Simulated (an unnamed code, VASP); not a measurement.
**Cross-check of Ga27N26 (V_N) between VASP and the unnamed code**

Aim: how closely do two programs agree when they are given the same cell, functional and k mesh? The cell is taken from a series of runs on this material, whose earlier steps may have relaxed, scaled, displaced or heated it; both programs get it as it stands.

Calculated with the unnamed code; plane waves, with VASP 6.6.1 beside it; r2SCAN.

## (1) The structure

The cell holds 53 atoms: 27 Ga and 26 N. Cell: a = 9.685 Å, b = 9.685 Å, c = 9.685 Å, α = 60.0°, β = 60.0°, γ = 60.0°. It derives from GaN (GaN (F-43m)). Nearest the centre at fractional (0.417, 0.417, 0.417): Ga23 at 1.97 Å, Ga17 at 1.97 Å, Ga14 at 1.97 Å, Ga15 at 1.98 Å, N40 at 3.22 Å, N38 at 3.22 Å, N32 at 3.22 Å, N49 at 3.22 Å.

Coordinates:

```cif
data_structure
_symmetry_space_group_name_H-M 'P 1'
_symmetry_Int_Tables_number 1
_cell_length_a 9.6852
_cell_length_b 9.6852
_cell_length_c 9.6852
_cell_angle_alpha 60.000
_cell_angle_beta 60.000
_cell_angle_gamma 60.000
_cell_volume 642.42
loop_
_atom_site_label
_atom_site_type_symbol
_atom_site_fract_x
_atom_site_fract_y
_atom_site_fract_z
_atom_site_occupancy
Ga1 Ga 0.99982 0.00002 0.00078 1
Ga2 Ga 0.00028 0.00046 0.33380 1
Ga3 Ga 0.99964 0.99991 0.66786 1
Ga4 Ga 0.00027 0.33303 0.00122 1
Ga5 Ga 0.00007 0.33297 0.33372 1
Ga6 Ga 0.99949 0.33299 0.66803 1
Ga7 Ga 0.99967 0.66705 0.00066 1
Ga8 Ga 0.99949 0.66729 0.33374 1
Ga9 Ga 0.99950 0.66694 0.66768 1
Ga10 Ga 0.33284 0.00045 0.00123 1
Ga11 Ga 0.33271 0.00029 0.33373 1
Ga12 Ga 0.33275 0.99979 0.66800 1
Ga13 Ga 0.33275 0.33292 0.00105 1
Ga14 Ga 0.33308 0.33336 0.33407 1
Ga15 Ga 0.33272 0.33302 0.66652 1
Ga16 Ga 0.33276 0.66729 0.00048 1
Ga17 Ga 0.33276 0.66566 0.33377 1
Ga18 Ga 0.33256 0.66666 0.66744 1
Ga19 Ga 0.66687 0.99987 0.00063 1
Ga20 Ga 0.66705 0.99981 0.33371 1
Ga21 Ga 0.66668 0.99979 0.66764 1
Ga22 Ga 0.66706 0.33297 0.00051 1
Ga23 Ga 0.66556 0.33298 0.33373 1
Ga24 Ga 0.66641 0.33284 0.66741 1
Ga25 Ga 0.66673 0.66688 0.00049 1
Ga26 Ga 0.66642 0.66668 0.33357 1
Ga27 Ga 0.66633 0.66660 0.66732 1
N28 N 0.08325 0.08343 0.08421 1
N29 N 0.08328 0.08350 0.41756 1
N30 N 0.08306 0.08332 0.75087 1
N31 N 0.08327 0.41678 0.08428 1
N32 N 0.08353 0.41699 0.41775 1
N33 N 0.08230 0.41695 0.75110 1
N34 N 0.08306 0.75012 0.08405 1
N35 N 0.08232 0.75032 0.41771 1
N36 N 0.08293 0.75007 0.75083 1
N37 N 0.41659 0.08348 0.08425 1
N38 N 0.41675 0.08378 0.41773 1
N39 N 0.41670 0.08261 0.75106 1
N40 N 0.41677 0.41696 0.08449 1
N41 N 0.41637 0.41664 0.75023 1
N42 N 0.41673 0.75028 0.08333 1
N43 N 0.41638 0.74946 0.41738 1
N44 N 0.41631 0.74979 0.75052 1
N45 N 0.74992 0.08328 0.08402 1
N46 N 0.75010 0.08258 0.41769 1
N47 N 0.74984 0.08319 0.75081 1
N48 N 0.75013 0.41691 0.08332 1
N49 N 0.74924 0.41662 0.41737 1
N50 N 0.74952 0.41656 0.75052 1
N51 N 0.74984 0.75005 0.08393 1
N52 N 0.74951 0.74980 0.41730 1
N53 N 0.74965 0.74993 0.75066 1
```

## (2) the unnamed code: single point, r2SCAN

The unnamed code runs on its PAW soft_1 files.

A single point takes one fixed geometry, so differences don't come from the geometry; what else differs is listed under the comparison.

File input.yaml:

```yaml
crystal:
  checkpoint: "../q0_M1.relax.run"
  host: checkpoint
basis:
  ecutwfc: 500
  xc_grid: 2
hamiltonian:
  xc: r2scan
  pseudopotentials: { kind: paw, paw: { folder: soft_1 } }
kpoints:
  mp_grid: { grid: [2, 2, 2], shift: [0.5, 0.5, 0.5] }
magnetization:
  spin_polarized: true
  initial_magnetization: 1
  spin_locking: { lock_magnetization: hard }
scf:
  occupations: { method: fixed }
  max_iter: 60
output:
  forces: true
  eigenvalues: true
  charged_corrections:
    epsilon: 6.0
    static_epsilon: 10.56
    defect_position: [0.416667, 0.416667, 0.416667]
  eigenstates: { localisation: true }
  populations: true
  efg: {}
checkpoint:
  read: "../q0_M1.relax.run"
  write: "../q0_M1.point.run"
  compress: false
  write_wavefunctions: false
  write_every: 100000
```

Launch:

```console
$ dft run input.yaml --threads 4 --pin off --max-ram 15073MiB --backend cpu --events-out ev --progress --plain --runs-dir out
```

Numbers of over 12 decimals in the logs are rounded to 6 here.

The program printed:

```text
Warning: This run holds its total moment fixed (magnetization.spin_locking.lock_magnetization: hard) and mixes its density by anderson or broyden (scf.mixing.algorithm, typed or taken by auto). Slabs with a fixed moment have converged under broyden above another state at the same moment, at the default mixing steps and at smaller ones, and under scf.lower_state_search: standard, light or off a state that such a mixer [...]
crystal.checkpoint: the structure is that of <dir>, a `relax` run, at its step 5: its result, under r2scan at a charge of 0 e; 53 atoms read, 0 with a starting moment; crystal.structure_sha256 for this input is
Engine: dft, aarch64-unknown-linux-gnu
Pseudopotentials: kind: paw
Pseudopotential: Ga, paw, valence charge 13, recommended cutoff 500 eV (meta_gga), soft_1/Ga.paw
Pseudopotential: N, paw, valence charge 5, recommended cutoff 500 eV (meta_gga), soft_1/N.paw
Functional definition: r2SCAN
  parameter k0 = 0.174
  parameter k1 = 0.065
  parameter a1 = 4.9479
  exchange = r2scan_x(k0 = k0, k1 = k1, a1 = a1)
  correlation = r2scan_c
Crystal: 53 atoms, lattice volume = 642.416 Å³
Basis set: ecut = 500 eV, 16361 PW (Γ), exchange–correlation on 144×144×144 points (8 copies of the dense FFT grid, shifted against one another)
Bands: 294, of which v1, the nominal top of the filled ones, is band 241 counted from 1 (240 counted from 0)
Symmetry: 1 space group operations
Space group: P1 (ITA 1), of the structure as read, at distance tolerance 8.6e-5 Å
Magnetic group: BNS 1.1 (UNI 1), of the structure as read, at distance tolerance 8.6e-5 Å
k-points: 4 of 8 (time reversal used)
Non-local potential: Ga, projectors of the file, l = 0: 2, l = 1: 2, l = 2: 3, l = 3: 1
Non-local potential: N, projectors of the file, l = 0: 2, l = 1: 2, l = 2: 1
PAW form: soft (Blöchl's): semilocal exchange-correlation on the pseudo side does not see the compensation charge
PAW frozen core: Ga, regenerated for the run's functional (the file was generated under x = pbe(κ = 0.804, μ = 0.219515), c = pbe(β = 0.066725))
PAW frozen core: N, regenerated for the run's functional (the file was generated under x = pbe(κ = 0.804, μ = 0.219515), c = pbe(β = 0.066725))
PAW one-centre angular grid: Ga, 590 points (default); XC on 160 Gauss nodes
PAW one-centre angular grid: N, 302 points (default); XC on 160 Gauss nodes
Initial density: read from a saved state, or passed on in memory by an earlier SCF of this step, an earlier step, the calling program or the single point that the run made first
Stability of the state it starts from, as read at its close in the collinear treatment: not read, because the mixer in use, unlike msr1, does not test its closes by its own steps (another_mixer); its run was given moments
Starting moments: Σ|m| = 1 μB on 53 of 53 sites; this step starts from the density that it was given
Initial wavefunctions: those read from a saved state, or passed on in memory by an earlier step or the calling program
Functional: x = r2scan, c = r2scan; τ floored in thin density (d = 2e-4 eV/Å³)
SCF iter   1: F=—  HF=-112372.420455 eV  |F-HF|=—  |Δ(HF+E_count)|=         —  Δρ=1.11e-6 (↑1.09e-6 ↓1.11e-6)  dr2=2.65e-8  dr2_τ=1.14e-10  dr2_m=1.12e-11  M=1.000 μB ∫|m|=1.110 μB  β_m=1.20  ethr=2.04e-11  ⟨swp⟩=3.0  Hψ=5812  notcnv=0
preconditioner: auto → Resta (q_TF=auto, 2.600 Å⁻¹)  ε∞=4.6  [insulator: Δε(μ)=0.449 eV  Ē_g=17.053 eV  n_scr=180 (ndim 8)  ℏωp=32.1 eV  f_vac=0.002  ε∞_Penn≈4.6]
spin=Collinear: Resta preconditioning applied to the charge; magnetization (m = ρ↑ − ρ↓) channel mixes plain (no charge-response kernel on spin).
SCF iter   2: F=-112372.420455 eV  HF=-112372.420455 eV  |F-HF|=2.97e-8  |Δ(HF+E_count)|=   2.94e-8  Δρ=8.84e-7 (↑8.81e-7 ↓8.84e-7)  dr2=1.68e-8  dr2_τ=6.79e-11  dr2_m=5.45e-12  M=1.000 μB ∫|m|=1.110 μB  ethr=5.52e-12  ⟨swp⟩=3.0  Hψ=4319  notcnv=0
SCF 1 converged in 2 iterations: F = -112372.420455 eV  dr2 = 1.68e-8
  greatest PAW one-centre occupation: 0.994 electrons in one spin orbital (limit 2), on the Ga atom at site 6 (counted from 0), in its partial waves of l = 2
this state was not tested for a lower state beside it, because the mixer in use, unlike msr1, does not test its closes by its own steps (another_mixer; see scf.mixing.algorithm and scf.lower_state_search)
SCF converged after 2 iterations
Magnetization: 1.0000 μB (241.0000 up, 240.0000 down)
Absolute magnetization: 1.0698 μB (∫|ρ↑−ρ↓|, with the PAW one-centre terms)
[...]
k-point 2 ↑: bands = [... 237 lower, 8.1847, 8.3393, 8.6029, 11.0570, 11.6777, 11.7401, 12.5431, 12.8499, ... 49 higher]
  k-point 3 ↓: bands = [... 237 lower, 8.2134, 8.3590, 8.7493, 11.4273, 11.8449, 12.1415, 12.6083, 12.9150, ... 49 higher]
--- Löwdin populations: 53 sites ---
  site symbol       q [e]    m [muB]
     0     Ga     12.1795     0.0038
     1      N      5.7932     0.0074
     2     Ga     12.1873     0.0203
     3      N      5.7929     0.0056
     4     Ga     12.1785     0.0029
     5      N      5.7945     0.0071
     6     Ga     12.1873     0.0203
     7      N      5.7929     0.0056
     8     Ga     12.1832     0.0089
     9      N      5.7824     0.0166
    10     Ga     12.1787     0.0057
    11      N      5.7822     0.0193
    12     Ga     12.1785     0.0029
    13      N      5.7945     0.0071
    14     Ga     12.1787     0.0057
    15      N      5.7822     0.0193
    16     Ga     12.1781     0.0060
    17      N      5.7945     0.0070
    18     Ga     12.1873     0.0203
    19      N      5.7929     0.0056
    20     Ga     12.1833     0.0089
    21      N      5.7823     0.0166
    22     Ga     12.1787     0.0057
    23      N      5.7822     0.0193
[...]
45     Ga     12.1799     0.0055
    46      N      5.7927     0.0069
    47     Ga     12.1781     0.0060
    48      N      5.7945     0.0070
    49     Ga     12.1799     0.0055
    50      N      5.7927     0.0068
    51     Ga     12.1788     0.0023
    52      N      5.7927     0.0075
  spilling = 0.001644 (of n_electrons = 481.000000)
```

Wall time 1.8 min (4 threads of Arm Neoverse V2, shared host); peak memory 4.9 GiB.

## (3) VASP: single point, r2SCAN

The same cell, functional and mesh now go to VASP, with its own data sets.

Lines of VASP's logs that name or quote its potential files are left out.

File INCAR:

```
SYSTEM = Ga27N26
PREC = Accurate
ENCUT = 580
EDIFF = 1E-06
NELM = 200
ISMEAR = 0
SIGMA = 0.01
LREAL = Auto
ALGO = Normal
METAGGA = R2SCAN
LASPH = .TRUE.
NBANDS = 278
ISPIN = 2
MAGMOM = 0 0.01 0 0.01 0 0 0 0 0 0.01 0 0 0 0.01 0.03 0 0.03 0 0 0 0 0 0.03 0 0 0 0 0.01 0.01 0.01 0.01 0.01 0.02 0.01 0.02 0.01 0.01 0.01 0.02 0.01 0.02 0.02 0.02 0.01 0.01 0.02 0.01 0.02 0.02 0.01 0.01 0.01 0.01
LORBIT = 11
LWAVE = .FALSE.
LCHARG = .FALSE.
ISIF = 2
ISYM = 0
NUPDOWN = 1
GGA_COMPAT = .FALSE.
LMIXTAU = .TRUE.
```

File POSCAR:

```
Ga27N26
1.0
    0.0000000000      6.8485001922      6.8485001922
    6.8485001922      0.0000000000      6.8485001922
    6.8485001922      6.8485001922      0.0000000000
Ga N
27 26
Direct
    0.9998161655      0.0000222864      0.0007843718
    0.0002820259      0.0004595281      0.3338033431
    0.9996438700      0.9999076464      0.6678577323
    0.0002671287      0.3330304031      0.0012208199
    0.0000673848      0.3329689781      0.3337174455
    0.9994945024      0.3329879169      0.6680302650
    0.9996685348      0.6670477622      0.0006567622
    0.9994937585      0.6672877219      0.3337380366
    0.9994965916      0.6669354729      0.6676836095
    0.3328428524      0.0004516058      0.0012280494
    0.3327147323      0.0002909302      0.3337318167
    0.3327472583      0.9997927233      0.6680035781
    0.3327521791      0.3329214374      0.0010459407
    0.3330817555      0.3333551966      0.3340672058
    0.3327212605      0.3330187602      0.6665156536
    0.3327560814      0.6672855629      0.0004807328
    0.3327604372      0.6656587494      0.3337737810
    0.3325644772      0.6666627894      0.6674394616
    0.6668698355      0.9998742937      0.0006254631
    0.6670452888      0.9998081196      0.3337118209
    0.6666777686      0.9997870091      0.6676357789
    0.6670582389      0.3329653657      0.0005088882
    0.6655568745      0.3329848290      0.3337257336
    0.6664122128      0.3328429966      0.6674096361
    0.6667272554      0.6668814641      0.0004871219
    0.6664180074      0.6666814074      0.3335691515
    0.6663275493      0.6666033239      0.6673184155
    0.0832459590      0.0834347382      0.0842094070
    0.0832792135      0.0835004853      0.4175639411
    0.0830571240      0.0833170317      0.7508700164
    0.0832664516      0.4167828249      0.0842753274
    0.0835256047      0.4169876556      0.4177471271
    0.0823032143      0.4169546104      0.7510955539
    0.0830609858      0.7501183581      0.0840471275
    0.0823173981      0.7503204684      0.4177083317
    0.0829293758      0.7500715835      0.7508307499
    0.4165883440      0.0834763737      0.0842464015
    0.4167518211      0.0837830160      0.4177302790
    0.4167015639      0.0826143330      0.7510568462
    0.4167731617      0.4169588042      0.0844875381
    0.4163731042      0.4166365788      0.7502290637
    0.4167260272      0.7502811108      0.0833329981
    0.4163781279      0.7494551212      0.4173776881
    0.4163127159      0.7497874152      0.7505155786
    0.7499208598      0.0832781857      0.0840238781
    0.7501036070      0.0825807697      0.4176912914
    0.7498378911      0.0831945536      0.7508098580
    0.7501336321      0.4169100776      0.0833169270
    0.7492401416      0.4166192331      0.4173733982
    0.7495221447      0.4165647017      0.7505177271
    0.7498417958      0.7500467611      0.0839288050
    0.7495139265      0.7498008805      0.4172960966
    0.7496451341      0.7499282194      0.7506562658
```

File KPOINTS:

```
Points of the shifted mesh
8
Reciprocal
 0.2500000000  0.2500000000  0.2500000000 1
 0.2500000000  0.2500000000  0.7500000000 1
 0.2500000000  0.7500000000  0.2500000000 1
 0.2500000000  0.7500000000  0.7500000000 1
 0.7500000000  0.2500000000  0.2500000000 1
 0.7500000000  0.2500000000  0.7500000000 1
 0.7500000000  0.7500000000  0.2500000000 1
 0.7500000000  0.7500000000  0.7500000000 1
```

The projector-augmented-wave data sets are Ga_d and N (PBE family, release 64).

Launch:

```console
$ export OMP_NUM_THREADS=3
$ mpirun -np 1 vasp_std
```

The program printed:

```text
[banner, memory and clock lines left out]
running    1 mpi-ranks, on    1 nodes
[...]
Offloading initialized ...    1 GPUs detected
[...]
|                                                                             |
|               ----> ADVICE to this user running VASP <----                  |
|                                                                             |
|     You enforced a specific xc type in the INCAR file but a different       |
|     [... a line on the potential file left out ...]
|     I HOPE YOU KNOW WHAT YOU ARE DOING!                                     |
|                                                                             |

 LDA part: xc-table for (None), standard interpolation
 POSCAR, INCAR and KPOINTS ok, starting setup
[...]
entering main loop
       N       E                     dE             d eps       ncg     rms          rms(c)
DAV:   1     0.942667328871E+04    0.94267E+04   -0.18848E+05  9112   0.349E+03
DAV:   2     0.191822827169E+04   -0.75084E+04   -0.71795E+04  8896   0.102E+03
DAV:   3    -0.314165040447E+03   -0.22324E+04   -0.21031E+04 10472   0.351E+02
DAV:   4    -0.660098679332E+03   -0.34593E+03   -0.33421E+03  9744   0.134E+02
[...]
DAV:  19    -0.577344117898E+03   -0.16302E-05   -0.19785E-06  6088   0.192E-02    0.521E-03
DAV:  20    -0.577344127307E+03   -0.94094E-05   -0.59687E-06  9208   0.215E-02    0.186E-03
DAV:  21    -0.577344127642E+03   -0.33483E-06   -0.24780E-06  6560   0.110E-02
   1 F= -.57734413E+03 E0= -.57734413E+03  d E =-.912322E-31  mag=     1.0000
```

Hardware: 1 × NVIDIA H100 80GB HBM3 (shared with other runs) with 1 MPI rank × 3 threads of AMD EPYC 7R13 (Zen 3), shared host.

From OUTCAR (step 3):

```text
  FREE ENERGIE OF THE ION-ELECTRON SYSTEM (eV)
  ---------------------------------------------------
  free  energy   TOTEN  =      -577.3441276419 eV

  energy  without entropy=     -577.3441276419  energy(sigma->0) =     -577.34412764

 magnetization (x)
# of ion       s       p       d       tot
------------------------------------------
    1        0.002   0.000  -0.000   0.002
    2        0.009   0.004   0.000   0.014
    3        0.002   0.000  -0.000   0.002
    4        0.009   0.004   0.000   0.014
    5        0.005   0.001   0.000   0.007
    6        0.002   0.000  -0.000   0.002
    7        0.002   0.000  -0.000   0.002
    8        0.002   0.000  -0.000   0.002
    9        0.001   0.000  -0.000   0.001
   10        0.009   0.004   0.000   0.014
   11        0.005   0.001   0.000   0.007
   12        0.002   0.000  -0.000   0.002
   13        0.005   0.001   0.000   0.007
[...]
--------------------------------------------------
tot          0.345   0.278   0.012   0.635

[... 1 further part left out ...]
```

The run ends at a pressure of -6.55 GPa, with forces up to 0.059 eV/Å.

## (4) Differences

Known differences besides the potentials themselves: VASP starts from the moments at which the unnamed code ended; VASP keeps PBE cores, the unnamed code makes them for the functional; fixed occupations in the unnamed code, narrow Gaussian smearing in VASP; the cutoff is 500 eV in the unnamed code and 580 eV in VASP (PREC = Accurate, projectors in real space); site moments are counted in spheres of each program's own size. Total energies have different zeros and are not compared.

Both answers:

```csv
quantity,unnamed code,VASP,difference
"total moment, fixed by the input (μB)",1.00,1.00,0.00
moment on Ga15 (μB),0.03,0.09,-0.06
moment on Ga17 (μB),0.03,0.09,-0.06
moment on Ga23 (μB),0.03,0.09,-0.06
```

The largest component of a force difference here is 37 meV/Å.

## (5) Summary of results

```
difference in moment on Ga15 (single point, r2SCAN) : -0.055 μB
r.m.s. force difference (single point, r2SCAN)      : 9.8 meV/Å
```

The r.m.s. force difference is 9.8 meV/Å (single point, r2SCAN), within the 12 meV/Å picked in this series as the mark of a large difference. How closely two codes agree says nothing of how well the functional describes the real material.

[Lines on the potential files, build, host, timing and source positions are cut from VASP's logs without a mark.]

[Logs are printed without paths, hosts, clocks, repeated set-up lines and the standing remarks that a program may print on its own settings, such as how far it seeks lower states.]

[Hosts, paths, dates, database ids (printed as entryN), source tags and the programs' standing remarks are cut or masked in the printed files.]

[VASP runs that did not converge can be left out without a line of their own.]
